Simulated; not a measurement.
## Strain and the gap of ZnCdSe2 (ordering on zincblende)

ZnCdSe2 as one 4-atom ordering (R3m) on the zincblende lattice, relaxed with r2SCAN. Space group R3m (No. 160), trigonal; conventional cell a = 4.159 Å, c = 20.590 Å, 25.70 Å³ an atom. Around Zn lie 4 Se at 2.44–2.51 Å; around Cd lie 4 Se at 2.61–2.64 Å; around Se lie 3 Zn at 2.51 Å and 1 Cd at 2.64 Å; around Se lie 1 Zn at 2.44 Å and 3 Cd at 2.61 Å.

The axes x, y and z are those of this cell:
```xyz
4
Lattice="2.0794 1.2006 6.8632 -2.0794 1.2006 6.8632 0.0000 -2.4011 6.8632" Properties=species:S:1:pos:R:3 pbc="T T T"
Zn    2.0794    1.2006    6.8715
Cd    0.0000    0.0000   10.2571
Se    0.0000    0.0000    7.6130
Se    0.0000    0.0000   18.1532
```

Unstrained: The PBE gap is direct at Γ: 0.690 eV. With r2SCAN the gap is 1.200 eV and direct, at Γ. Meshes: PBE 8×8×8, r2SCAN 8×8×8. Strains are changes of length per length. After each strain the atoms were relaxed again with r2SCAN within the symmetry that the strain leaves, so tilts or polar shifts that break it weren't tested; points keep the names that they have in the unstrained zone. All values are calculated for a non-magnetic cell, which may be hypothetical.

Changes of the least gap in eV (an overlap counts as a negative gap):
```tsv
strain	volume change (%)	space group	PBE	r2SCAN	energy rise, r2SCAN (meV/atom)
uniaxial +5.6 % along z	+5.6	R3m	-0.282	-0.304	24.4
```

Uniaxial +5.6 % along z, other directions held. r2SCAN: the gap goes from 1.200 to 0.896 eV (-0.304 eV). Stress change with r2SCAN, compression positive: xx -1.68, yy -1.68, zz -5.24 GPa.

The runs are scalar-relativistic, without spin-orbit coupling.

Wall-clock times with 4 atoms in the input: PBE single point, 7 s on 4 threads; PBE relaxation, 34 s on 2 threads; PBE band structure, 37 s on 2 threads; r2SCAN single point (2 runs), 20 to 67 s each on 2 to 4 threads; r2SCAN relaxation, 2.2 min on 2 threads. They ran on Arm Neoverse V2 (where recorded). The times give a sense of scale, and aren't a controlled comparison. Some hosts were shared, so the times are rough. The program was a development build.
